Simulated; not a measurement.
# LaSb (rocksalt): exact exchange against the cheap answer, part 3 of 3

How far do hybrid functionals move LaSb (rocksalt) from its cheap description, and at what price?

DFT at several levels, plane waves, PAW. The steps go on from the part before.

## Step 4: LC-ωPBE

input.yaml

```yaml
crystal:
  lattice:
    - [0.0, 3.2449990147, 3.2449990147]
    - [3.2449990147, 0.0, 3.2449990147]
    - [3.2449990147, 3.2449990147, 0.0]
  atoms:
    - { symbol: La, position: [0.5, 0.5, 0.5] }
    - { symbol: Sb, position: [0.0, 0.0, 0.0] }
basis:
  ecutwfc: 420
  ecutrho_ratio: 4
kpoints:
  mp_grid: { grid: [6, 6, 6] }
hamiltonian:
  xc: lc_wpbe
scf:
  occupations: { method: gaussian, width: 0.05 }
  n_extra_bands: 9
output:
  forces: true
  stress: true
  eigenvalues: true
  populations: true
  hubbard: { sites: [{ species: La, l: f }] }
  dos: { projected: true, de: 0.02 }
```

On the command line:

```sh
$ dft run input.yaml --threads 4 --pin off --max-ram 6144MiB --backend cpu --events-out ev --progress --plain --runs-dir out
```

The log of the run:

```text
Warning: output.stress: scf.convergence.dr2_threshold = 1e-7 eV (the SCF's general default) is looser than the 2e-10 eV advised for a printed stress (1e-10 eV for each atom of the cell: 2). What an SCF threshold leaves in a stress goes as its square root, and in the free energy as the threshold itself, and one threshold admits the most on a small cell: of the crystals measured, under no hybrid functional and no lock of the moments, on runs that ended without the residual-converged pass, on stresses that held no estimate of that error, the worst erred by over 100 MPa in a component at 1e-7 eV an atom and by under 5 at 1e-10. Set scf.convergence.dr2_threshold to 2e-10 eV or tighter. The threshold is an SCF's pass mark: one that does not reach it within its budget of iterations ends unconverged, or closes short of it on a stop that the run arms, and scf.convergence.dr2_threshold's page says what that costs each kind of run
Warning: output.stress: scf.exx.energy_threshold = 1e-6 eV is looser than the 2e-8 eV advised for a stress under a hybrid functional (1e-8 eV for each atom of the cell: 2). Every SCF of the exchange loop can meet its threshold on dr2 while the loop round them stops early: no threshold on dr2 bounds what that leaves in the stress. Set scf.exx.energy_threshold to 2e-8 eV or tighter. The threshold is the loop's pass mark: a loop that does not reach it within its budget of cycles ends unconverged, and scf.exx.energy_threshold's page has the law
Warning: RAYON_NUM_THREADS=4 ignored (pool sized by the plan → 4); use --threads N
La: projections on atomic orbitals take those of the free atom [Kr 4d10] 4f0 5s2 5p6 5d1 6s2, of charge +0.00 (hamiltonian.pseudopotentials.projection_atoms); the dataset's partial waves leave at most 1.9e-5 of an orbital's norm unspanned inside its sphere
scf.n_extra_bands = 9 over 13 filled bands (N_el = 26.0): the run solves 22 bands
Engine: dft, aarch64-unknown-linux-gnu
Pseudopotentials: kind: paw
Pseudopotential: La, paw, valence charge 11, recommended cutoff 420 eV (normal), La.paw
Pseudopotential: Sb, paw, valence charge 15, recommended cutoff 420 eV (normal), Sb.paw
Functional definition: LC-wPBE
  parameter omega = 0.4/bohr
  exchange = pbe_x_sr(omega) + exact_x_lr(omega)
  correlation = pbe_c
Crystal: 2 atoms, lattice volume = 68.340 Å³
Basis set: ecut = 420 eV, 1363 PW (Γ), exchange–correlation on 64×64×64 points (8 copies of the dense FFT grid, shifted against one another)
Bands: 22, of which v1, the nominal top of the filled ones, is band 13 counted from 1 (12 counted from 0)
Symmetry: 48 space group operations
Space group: Fm-3m (ITA 225), of the structure as read, at distance tolerance 4.1e-5 Å
k-points: 16 of 216
Non-local potential: La, projectors of the file, l = 0: 3, l = 1: 2, l = 2: 2, l = 3: 3
Non-local potential: Sb, projectors of the file, l = 0: 2, l = 1: 2, l = 2: 2, l = 3: 2
PAW form: soft (Blöchl's): semilocal exchange-correlation on the pseudo side does not see the compensation charge
PAW frozen core: La, regenerated for the run's functional, and the local potential with it (the file was generated under x = pbe(κ = 0.804, μ = 0.2195149727645171), c = pbe(β = 0.06672455060314922))
PAW frozen core: Sb, regenerated for the run's functional, and the local potential with it (the file was generated under x = pbe(κ = 0.804, μ = 0.2195149727645171), c = pbe(β = 0.06672455060314922))
PAW one-centre angular grid: La, 590 points (default); XC on 64 Gauss nodes
PAW one-centre angular grid: Sb, 590 points (default); XC on 64 Gauss nodes
Initial density: superposition of atomic densities (neutral atoms: chi_scale 0, normalization atom), corrected by the library's trained network
Initial wavefunctions: pseudopotential atomic-orbital guess
Functional: x = pbe(κ = 0.804, μ = 0.2195149727645171), c = pbe(β = 0.06672455060314922), warm-up for x = pbe(κ = 0.804, μ = 0.2195149727645171) + 1 (exact − pbe) at long range (ω = 0.7558904498503081 Å⁻¹), c = pbe(β = 0.06672455060314922)
SCF iter   1: F=—  HF=-12737.122664 eV  |F-HF|=—  |Δ(HF+E_count)|=         —  Δρ=1.50e-3  dr2=3.15e-3  ethr=1.77e-3  ⟨swp⟩=5.1  Hψ=1491  notcnv=0
preconditioner: auto → none  [insulator: Δε(μ)=0.222 eV  Ē_g=11.036 eV  σ=0.050 eV  W_gap=1.00  n_scr=14 (ndim 8)  ℏωp=16.8 eV  f_vac=0.000  D(μ)=0.01/eV (n_scr^D=0)]
SCF iter   2: F=—  HF=-12737.122511 eV  |F-HF|=—  |Δ(HF+E_count)|=   1.53e-4  Δρ=7.59e-4  dr2=7.68e-4  ethr=1.21e-5  ⟨swp⟩=4.6  Hψ=1135  notcnv=0
iter 3 solved again at ethr=8.69e-8 eV; its pass at ethr=2.96e-6 eV (dr2=2.26e-5 eV) is discarded
SCF iter   3: F=—  HF=-12737.122334 eV  |F-HF|=—  |Δ(HF+E_count)|=   1.77e-4  Δρ=2.90e-4  dr2=2.23e-5  ethr=8.69e-8  ⟨swp⟩=3.5  Hψ=1449  notcnv=0
SCF iter   4: F=—  HF=-12737.122390 eV  |F-HF|=—  |Δ(HF+E_count)|=   5.63e-5  Δρ=2.15e-5  dr2=1.90e-7  ethr=8.57e-8  ⟨swp⟩=3.0  Hψ=670  notcnv=0
SCF iter   5: F=—  HF=-12737.122391 eV  |F-HF|=—  |Δ(HF+E_count)|=   5.24e-7  Δρ=8.42e-6  dr2=1.11e-7  ethr=7.30e-10  ⟨swp⟩=5.8  Hψ=945  notcnv=0
SCF iter   6: F=-12737.122391 eV  HF=-12737.122391 eV  |F-HF|=1.64e-11  |Δ(HF+E_count)|=   1.26e-8  Δρ=1.26e-6  dr2=1.01e-9  ethr=4.26e-10  ⟨swp⟩=4.3  Hψ=698  notcnv=0
SCF 1 converged in 6 iterations: F = -12737.122391 eV  dr2 = 1.01e-9
Initial density: handed on by an earlier stage of this run
Initial wavefunctions: those handed on with the density
Functional: x = pbe(κ = 0.804, μ = 0.2195149727645171) + 1 (exact − pbe) at long range (ω = 0.7558904498503081 Å⁻¹), c = pbe(β = 0.06672455060314922)
Exchange kernel: α = 0.0000 at short range, 1.0000 at long range (ω = 0.7559 Å⁻¹), several ranges, Wigner–Seitz truncation, v(0) = 20781.6008 eV·Å³, q-mesh 6×6×6, nearest image of the exchange supercell L = 27.53 Å, pair-density grid 25×25×25, without the augmentation charges, whose exchange is taken in its separable form by FFT convolution over the k-point mesh (sized by the pseudopotential files, none under that of scf.exx.ecutfock_ratio: 2, 27×27×27 at the most), smooth part of the exact exchange by density-matrix convolution
Frozen-core exchange: fock
iter 1 solved again at ethr=2.29e-4 eV; its pass at ethr=1.00e-1 eV (dr2=5.95e-2 eV) is discarded
SCF iter   1: F=—  HF=-12732.195533 eV  |F-HF|=—  |Δ(HF+E_count)|=         —  Δρ=7.14e-3  dr2=9.60e-2  ethr=2.29e-4  ⟨swp⟩=5.8  Hψ=1951  notcnv=0
eigensolver tolerance schedule calibrated: the retry pair's looser diagonalisation under-reported the residual by θ = 0.32 (0.12/decade); ethr = c·dr2/N_el runs at the constant in force after the calibration composes with the one it found (an armed cap, an earlier calibration), c = 6.9e-2
preconditioner: auto → none  [insulator: Δε(μ)=0.505 eV  Ē_g=11.197 eV  σ=0.050 eV  W_gap=1.00  n_scr=14 (ndim 8)  ℏωp=11.0 eV  f_vac=0.000  D(μ)=0.00/eV (n_scr^D=0)]
SCF iter   2: F=—  HF=-12732.150058 eV  |F-HF|=—  |Δ(HF+E_count)|=   4.55e-2  Δρ=2.17e-3  dr2=3.89e-2  ethr=2.29e-4  ⟨swp⟩=4.7  Hψ=1152  notcnv=0
[... 17 lines left out ...]
SCF 2 stopped early in 19 iterations: F = -12732.344832 eV  dr2 = 6.92e-7
hybrid outer 1: dexx = +3.600e-1 eV, tail = 1.40e-2 eV
Exchange kernel: α = 0.0000 at short range, 1.0000 at long range (ω = 0.7559 Å⁻¹), several ranges, Wigner–Seitz truncation, v(0) = 20781.6008 eV·Å³, q-mesh 6×6×6, nearest image of the exchange supercell L = 27.53 Å, pair-density grid 25×25×25, without the augmentation charges, whose exchange is taken in its separable form by FFT convolution over the k-point mesh (sized by the pseudopotential files, none under that of scf.exx.ecutfock_ratio: 2, 27×27×27 at the most), smooth part of the exact exchange by density-matrix convolution
Frozen-core exchange: fock
[... 1 line left out ...]
preconditioner: auto → none  [insulator: Δε(μ)=2.954 eV  Ē_g=12.780 eV  σ=0.050 eV  W_gap=1.00  n_scr=14 (ndim 8)  ℏωp=12.7 eV  f_vac=0.000  D(μ)=0.00/eV (n_scr^D=0)]
[... 2 lines left out ...]
SCF iter   4: F=-12732.394882 eV  HF=-12732.394884 eV  |F-HF|=1.81e-6  |Δ(HF+E_count)|=   1.56e-5  Δρ=6.21e-5  dr2=2.93e-6  ethr=2.02e-7  ⟨swp⟩=3.8  Hψ=747  notcnv=0
SCF 3 stopped early in 4 iterations: F = -12732.394882 eV  dr2 = 2.93e-6
hybrid outer 2: dexx = +5.715e-3 eV, tail = 8.16e-4 eV, Δε = 1.82e-1 eV (about 6.38e-2 eV left of the loop's levels)
Exchange kernel: α = 0.0000 at short range, 1.0000 at long range (ω = 0.7559 Å⁻¹), several ranges, Wigner–Seitz truncation, v(0) = 20781.6008 eV·Å³, q-mesh 6×6×6, nearest image of the exchange supercell L = 27.53 Å, pair-density grid 25×25×25, without the augmentation charges, whose exchange is taken in its separable form by FFT convolution over the k-point mesh (sized by the pseudopotential files, none under that of scf.exx.ecutfock_ratio: 2, 27×27×27 at the most), smooth part of the exact exchange by density-matrix convolution
Frozen-core exchange: fock
SCF iter   1: F=—  HF=-12732.396750 eV  |F-HF|=—  |Δ(HF+E_count)|=         —  Δρ=1.04e-4  dr2=2.86e-5  ethr=1.57e-5  ⟨swp⟩=5.8  Hψ=1023  notcnv=0
preconditioner: auto → none  [insulator: Δε(μ)=3.016 eV  Ē_g=12.729 eV  σ=0.050 eV  W_gap=1.00  n_scr=14 (ndim 8)  ℏωp=12.7 eV  f_vac=0.000  D(μ)=0.00/eV (n_scr^D=0)]
SCF iter   2: F=—  HF=-12732.396826 eV  |F-HF|=—  |Δ(HF+E_count)|=   7.60e-5  Δρ=6.84e-5  dr2=8.35e-6  ethr=7.35e-8  ⟨swp⟩=4.7  Hψ=765  notcnv=0
SCF iter   3: F=-12732.396828 eV  HF=-12732.396830 eV  |F-HF|=1.88e-6  |Δ(HF+E_count)|=   4.39e-6  Δρ=4.00e-5  dr2=2.56e-6  ethr=2.85e-8  ⟨swp⟩=4.4  Hψ=919  notcnv=0
SCF 4 stopped early in 3 iterations: F = -12732.396828 eV  dr2 = 2.56e-6
hybrid outer 3: dexx = +2.178e-4 eV, tail = 5.62e-5 eV, Δε = 1.10e-2 eV (about 5.27e-3 eV left of the loop's levels)
Exchange kernel: α = 0.0000 at short range, 1.0000 at long range (ω = 0.7559 Å⁻¹), several ranges, Wigner–Seitz truncation, v(0) = 20781.6008 eV·Å³, q-mesh 6×6×6, nearest image of the exchange supercell L = 27.53 Å, pair-density grid 25×25×25, without the augmentation charges, whose exchange is taken in its separable form by FFT convolution over the k-point mesh (sized by the pseudopotential files, none under that of scf.exx.ecutfock_ratio: 2, 27×27×27 at the most), smooth part of the exact exchange by density-matrix convolution
Frozen-core exchange: fock
SCF iter   1: F=—  HF=-12732.396927 eV  |F-HF|=—  |Δ(HF+E_count)|=         —  Δρ=1.78e-5  dr2=4.57e-7  ethr=1.08e-6  ⟨swp⟩=6.2  Hψ=1078  notcnv=0
preconditioner: auto → none  [insulator: Δε(μ)=3.020 eV  Ē_g=12.715 eV  σ=0.050 eV  W_gap=1.00  n_scr=14 (ndim 8)  ℏωp=12.7 eV  f_vac=0.000  D(μ)=0.00/eV (n_scr^D=0)]
SCF iter   2: F=-12732.396931 eV  HF=-12732.396931 eV  |F-HF|=1.49e-7  |Δ(HF+E_count)|=   3.91e-6  Δρ=1.36e-5  dr2=2.21e-7  ethr=5.96e-10  ⟨swp⟩=5.4  Hψ=1003  notcnv=0
SCF 5 stopped early in 2 iterations: F = -12732.396931 eV  dr2 = 2.21e-7
hybrid outer 4: dexx = +8.843e-6 eV, tail = 2.89e-6 eV, Δε = 2.32e-3 eV (about 1.16e-3 eV left of the loop's levels)
Exchange kernel: α = 0.0000 at short range, 1.0000 at long range (ω = 0.7559 Å⁻¹), several ranges, Wigner–Seitz truncation, v(0) = 20781.6008 eV·Å³, q-mesh 6×6×6, nearest image of the exchange supercell L = 27.53 Å, pair-density grid 25×25×25, without the augmentation charges, whose exchange is taken in its separable form by FFT convolution over the k-point mesh (sized by the pseudopotential files, none under that of scf.exx.ecutfock_ratio: 2, 27×27×27 at the most), smooth part of the exact exchange by density-matrix convolution
Frozen-core exchange: fock
SCF iter   1: F=—  HF=-12732.396936 eV  |F-HF|=—  |Δ(HF+E_count)|=         —  Δρ=4.74e-6  dr2=3.44e-8  ethr=5.56e-8  ⟨swp⟩=6.7  Hψ=1138  notcnv=0
preconditioner: auto → none  [insulator: Δε(μ)=3.021 eV  Ē_g=12.713 eV  σ=0.050 eV  W_gap=1.00  n_scr=14 (ndim 8)  ℏωp=12.7 eV  f_vac=0.000  D(μ)=0.00/eV (n_scr^D=0)]
SCF iter   2: F=-12732.396936 eV  HF=-12732.396936 eV  |F-HF|=1.13e-9  |Δ(HF+E_count)|=   3.38e-7  Δρ=3.73e-6  dr2=8.27e-9  ethr=2.82e-11  ⟨swp⟩=5.4  Hψ=1186  notcnv=0
SCF 6 converged in 2 iterations: F = -12732.396936 eV  dr2 = 8.27e-9
  Residual-converged pass: ⟨swp⟩=2.8  Hψ=624  notcnv=0  max |occ|·‖R‖ = 2.4e-6 eV (tolerance 2.4e-6 eV)  dr2=8.28e-9  dr2_onsite=1.64e-9  max |Δocc| = 0.0e0
hybrid outer 5: dexx = +7.071e-7 eV, tail = 1.81e-7 eV, Δε = 1.19e-3 eV (about 5.22e-4 eV left of the loop's levels)
Exchange kernel: α = 0.0000 at short range, 1.0000 at long range (ω = 0.7559 Å⁻¹), several ranges, Wigner–Seitz truncation, v(0) = 20781.6008 eV·Å³, q-mesh 6×6×6, nearest image of the exchange supercell L = 27.53 Å, pair-density grid 25×25×25, without the augmentation charges, whose exchange is taken in its separable form by FFT convolution over the k-point mesh (sized by the pseudopotential files, none under that of scf.exx.ecutfock_ratio: 2, 27×27×27 at the most), smooth part of the exact exchange by density-matrix convolution
Frozen-core exchange: fock
SCF iter   1: F=—  HF=-12732.396937 eV  |F-HF|=—  |Δ(HF+E_count)|=         —  Δρ=4.73e-6  dr2=1.42e-8  ethr=3.49e-9  ⟨swp⟩=7.2  Hψ=1198  notcnv=0
preconditioner: auto → none  [insulator: Δε(μ)=3.021 eV  Ē_g=12.712 eV  σ=0.050 eV  W_gap=1.00  n_scr=14 (ndim 8)  ℏωp=12.7 eV  f_vac=0.000  D(μ)=0.00/eV (n_scr^D=0)]
SCF iter   2: F=-12732.396937 eV  HF=-12732.396937 eV  |F-HF|=1.36e-9  |Δ(HF+E_count)|=   2.45e-8  Δρ=2.79e-6  dr2=3.54e-9  ethr=4.43e-11  ⟨swp⟩=5.3  Hψ=974  notcnv=0
SCF 7 converged in 2 iterations: F = -12732.396937 eV  dr2 = 3.54e-9
  Residual-converged pass: ⟨swp⟩=2.7  Hψ=581  notcnv=0  max |occ|·‖R‖ = 2.4e-6 eV (tolerance 2.4e-6 eV)  dr2=3.53e-9  dr2_onsite=9.03e-10  max |Δocc| = 0.0e0
hybrid outer 6: dexx = +5.831e-8 eV, tail = 2.03e-8 eV, Δε = 1.34e-4 eV (about 6.97e-5 eV left of the loop's levels), ΔF = 6.31e-30 eV/Å (tail 1.86e-29)
at 12 of the mixer's solves, all of them in the SCFs whose states led to this one, it left a direction of its history that read negative out of its fit and stepped the other way along it
hybrid SCF converged: 6 outer / 32 inner (+6 warm-up), last move |dexx| = 5.83e-8 eV, tail = 2.03e-8 eV
Stability not checked: this state was not tested for a lower state beside it, because the functional holds exact exchange (a hybrid, or Hartree-Fock), whose exchange loop this test does not read (fock_operator; see scf.lower_state_search)
Free energy (F): -12732.396937 eV
Frozen-core exchange: fock
Harris-Foulkes:  -12732.396937 eV  (|F-HF|=1.36e-9)
Internal energy: -12732.396937 eV  (E = F + TS)
E sigma→0 (E₀):  -12732.396937 eV
Fermi energy:    9.499777 eV
--- Per-component energies (eV) ---
  E_band       = -337.883404
  E_kinetic    = 398.805919
  E_local      = -2063.829269  (includes V_loc(G=0)·N_el)
  E_nonlocal   = 457.668368
  E_hartree    = 900.646743
  E_xc         = -163.871512
  E_vxc        = -153.525754  (∫ρ·V_xc dr)
  E_exx        = -130.635455  (= α·E_x^exact, valence–valence)
  E_paw        = -9973.185615  (= ΣΔE_a)
  E_vpaw       = -517.025223  (= ΣTr[D̂ρ^β])
  E_aug_tail   = -0.000002  (compensation charges beyond the density's cutoff)
  E_ewald      = -2158.809406
  E_core_change = 0.813293  (= ΣΔE_core)
  E_smearing   = -0.000000  (= −TS)
  E_closure    = -0.000000  (closes the sum)
  Σ components = -12732.396937   (vs F -12732.396937, Δ=0.00e0)
--- Forces (eV/Å), atoms counted from 1 ---
  atom   1  La     0.00000000    -0.00000000     0.00000000
  atom   2  Sb     0.00000000    -0.00000000    -0.00000000
  max |Σ_I F_I| component: 1.60e-29 eV/Å
--- Stress (GPa, compression-positive) ---
        1.087909       0.000000       0.000000
        0.000000       1.087909      -0.000000
       -0.000000      -0.000000       1.087909
  P = ⅓ Tr σ = 1.0879 GPa (10.879 kbar)
--- Band table (eV; the first three rows and the last of 16) ---
  k-point 0: bands = ["-29.7657", "-23.0346", "-23.0346", "-23.0023", "-23.0023", "-23.0023", "-11.9417", "-11.9417", "-11.9417", "-4.6154", "7.9890", "7.9890", "7.9890", "13.2563", "13.2563", "13.2563", "13.6555", "13.6555", "15.7430", "16.1988", "16.4855", "16.4855"]
  k-point 1: bands = ["-29.7585", "-23.0347", "-23.0347", "-23.0020", "-23.0015", "-23.0015", "-12.0960", "-11.9410", "-11.9410", "-4.1645", "6.1712", "6.8543", "6.8543", "13.5359", "13.7422", "13.7422", "14.9851", "14.9851", "16.0774", "16.4809", "16.4809", "16.4892"]
  k-point 2: bands = ["-29.7439", "-23.0350", "-23.0350", "-23.0012", "-22.9997", "-22.9997", "-12.3771", "-11.9396", "-11.9396", "-3.1315", "3.6664", "5.4913", "5.4913", "14.0545", "14.8803", "14.8803", "16.1181", "16.1181", "16.3760", "16.4274", "16.4274", "16.4969"]
  k-point 15: bands = ["-29.7300", "-23.0326", "-23.0235", "-23.0026", "-22.9982", "-22.9960", "-12.2955", "-12.1633", "-12.1164", "-3.2597", "4.7813", "5.2504", "5.6270", "13.0806", "15.4992", "15.7106", "16.1776", "16.2048", "16.2566", "16.4394", "16.6948", "16.7721"]
--- Löwdin populations: 2 sites ---
  site symbol       q [e]
     0     La     10.3459
     1     Sb     15.6121
  spilling = 0.001616 (of n_electrons = 26.000000)
--- Occupation matrices: 1 shell (Löwdin-built; ε = 2.00e-2, provisional) ---
  La0 f_4F: site group Oh (m-3m)
  La0 f_4F -      Tr n = 0.0590  λ = 0.000 0.005 0.005 0.005 0.014 0.014 0.014  [7× z3 0.14 (T1u 0.43) T1u(0.43)]
  Tr n, λ and their labels are of the run-group-symmetrised matrices; stabiliser: 96 of 96 elements of G0×{1,Θ} (closed), max defect 5.9e-17 at τ = 4.2e-3
```

It took 47 s on 4 threads of Arm Neoverse V1, shared host; peak memory 2.6 GiB.

Result: volume 34.170 Å³/atom, pressure 1.09 GPa, gap on the mesh 3.02 eV.

The density of states, summed over windows 1 eV wide (valence-band top at zero):

```
from  to  total  Sb 5p  La 5d  La 4f
  -7  -6   0.00   0.00   0.00   0.00
  -6  -5   0.03   0.01   0.01   0.00
  -5  -4   0.97   0.57   0.21   0.01
  -4  -3   0.87   0.59   0.15   0.01
  -3  -2   2.91   1.90   0.85   0.04
  -2  -1   1.11   0.79   0.24   0.04
  -1   0   0.12   0.09   0.02   0.01
   0   1   0.00   0.00   0.00   0.00
   1   2   0.00   0.00   0.00   0.00
   2   3   0.00   0.00   0.00   0.00
   3   4   0.07   0.00   0.06   0.00
   4   5   0.38   0.03   0.31   0.02
   5   6   1.01   0.06   0.73   0.11
   6   7   1.53   0.06   1.00   0.28
```

The projection uses the shells of the potentials' files: it has no valence p orbitals on La, so such weight is missing from the shares.

## Step 5: PBE0

input.yaml, as its differences from that of step 4:

```diff
@@ -14,3 +14,3 @@
 hamiltonian:
-  xc: lc_wpbe
+  xc: pbe0
 scf:
```

On the command line:

```sh
$ dft run input.yaml --threads 4 --pin off --max-ram 6144MiB --backend cpu --events-out ev --progress --plain --runs-dir out
```

The log of the run, cut to the lines that bear on the results:

```text
Warning: output.stress: scf.convergence.dr2_threshold = 1e-7 eV (the SCF's general default) is looser than the 2e-10 eV advised for a printed stress (1e-10 eV for each atom of the cell: 2). What an SCF threshold leaves in a stress goes as its square root, and in the free energy as the [...]
Warning: output.stress: scf.exx.energy_threshold = 1e-6 eV is looser than the 2e-8 eV advised for a stress under a hybrid functional (1e-8 eV for each atom of the cell: 2). Every SCF of the exchange loop can meet its threshold on dr2 while the loop round them stops early: no threshold on [...]
Warning: RAYON_NUM_THREADS=4 ignored (pool sized by the plan → 4); use --threads N
[...]
--- Stress (GPa, compression-positive) ---
        1.238214       0.000000       0.000000
       -0.000000       1.238214      -0.000000
        0.000000      -0.000000       1.238214
  P = ⅓ Tr σ = 1.2382 GPa (12.382 kbar)
--- Band table (eV; the first three rows and the last of 16) ---
[... band rows left out ...]
[...]
--- Löwdin populations: 2 sites ---
  site symbol       q [e]
     0     La     10.5712
     1     Sb     15.3945
  spilling = 0.001319 (of n_electrons = 26.000000)
--- Occupation matrices: 1 shell (Löwdin-built; ε = 2.00e-2, provisional) ---
  La0 f_4F: site group Oh (m-3m)
  La0 f_4F -      Tr n = 0.0556  λ = 0.001 0.006 0.006 0.006 0.013 0.013 0.013  [7× z3 0.14 (T1u 0.43) T1u(0.43)]
  Tr n, λ and their labels are of the run-group-symmetrised matrices; stabiliser: 96 of 96 elements of G0×{1,Θ} (closed), max defect 5.4e-17 at τ = 4.2e-3
```

Wall time 25 s (4 threads of Arm Neoverse V1, shared host); peak memory 2.1 GiB.

Result: volume 34.170 Å³/atom, pressure 1.24 GPa, metallic.

Counts of states by energy window, in eV from the Fermi level:

```
from  to  total  La 5d  Sb 5p  La 4f
  -7  -6   0.00   0.00   0.00   0.00
  -6  -5   0.00   0.00   0.00   0.00
  -5  -4   0.02   0.00   0.01   0.00
  -4  -3   1.28   0.30   0.74   0.01
  -3  -2   2.35   0.71   1.47   0.02
  -2  -1   2.14   0.65   1.36   0.06
  -1   0   0.20   0.04   0.14   0.01
   0   1   0.10   0.08   0.01   0.00
   1   2   0.60   0.45   0.06   0.04
   2   3   1.56   1.06   0.11   0.23
   3   4   2.71   1.56   0.10   0.79
```

Below -7 eV the file holds 1.9 more states, down to its end at -10 eV.

The projection uses the shells of the potentials' files: it has no valence p orbitals on La, so such weight is missing from the shares.

## Step 6: The sweep

What follows sums up all 3 parts.

| level | exact exchange | gap on the mesh (eV) | change of gap (eV) | pressure (GPa) | wall time | CPU time |
| --- | --- | --- | --- | --- | --- | --- |
| PBE | 0.00 | metal | 0 | 1.6 | 0.85 s | 2.5 s |
| Hartree–Fock | 1.00 | 3.54 | +3.54 | 9.5 | 31 s | 1.8 min |
| LC-ωPBE | by range | 3.02 | +3.02 | 1.1 | 47 s | 2.7 min |
| PBE0 | 0.25 | metal | 0 | 1.2 | 25 s | 89 s |

Changes count from PBE. Times are on 4 threads of Arm Neoverse V1, shared host; the hybrid runs also made densities of states.

Exact exchange opens a gap in 2 of 3 runs, where PBE gives a metal. Unscreened long-range exchange opens gaps even in real metals and semimetals. The pressure spans 1.1 to 9.5 GPa, negative where a level wants a smaller cell on this coarse mesh, whose own error is in all of them. «metal» means no gap on the mesh; bands that overlap can still move apart without opening one. The median run with exact exchange took 44 times the CPU time of the cheap one. Gaps are over this coarse mesh alone, and total energies of different levels can't be compared. The program warned that the SCF threshold is loose for the stress of this hybrid run.
